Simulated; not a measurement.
The cell is SiSn2 as one 6-atom ordering (P-3m1) on the diamond lattice; cell and atoms were relaxed with r2SCAN. It is trigonal, P-3m1 (No. 164); a = 4.377 Å, c = 10.831 Å in the conventional setting, 29.95 Å³ an atom. Si has 1 Sn at 2.60 Å and 3 Si at 2.60 Å; Sn has 1 Si at 2.60 Å and 3 Sn at 2.76 Å; Sn has 4 Sn at 2.76–2.81 Å.

The questions ask for values computed with a plane-wave code on this geometry. All values are calculated for a non-magnetic cell, which may be hypothetical.

Given (6×6×2 mesh): With PBE the bands overlap by 0.46 eV (counted from 1, band 32 peaks at Γ and band 33 bottoms out at L): no gap.

(1) Estimate the gap with PBE+SOC on 6×6×2.

(2) How does the gap change from PBE to r2SCAN (6×6×2)?

(3) What do these levels agree on?

Results:

(1) PBE+SOC gives no gap: the lowest nominally empty band dips 0.35 eV below the top of the last filled one (its bottom at L, the top at Γ), so the cell is a metal or semimetal at this level.

(2) r2SCAN gives no gap: the lowest nominally empty band dips 0.37 eV below the top of the last filled one (its bottom at A, the top at Γ), so the cell is a metal or semimetal at this level.

(3) No level opens a gap, but no hybrid is among them, and semilocal functionals can close a real gap.

Only the levels marked +SOC include spin-orbit coupling.

Run times: 5 timed runs behind this (inputs of 6 atoms) needed 2.5 to 13 s of wall time each (median 5.7 s), on 4 threads of AMD EPYC 9R45 (Zen 5). For example: r2SCAN single point, 2.5 s; PBE band structure, 3 s; PBE relaxation, 5.7 s; r2SCAN relaxation, 13 s. The times give a sense of scale, and aren't a controlled comparison. The hosts were shared, and the program was a development build.
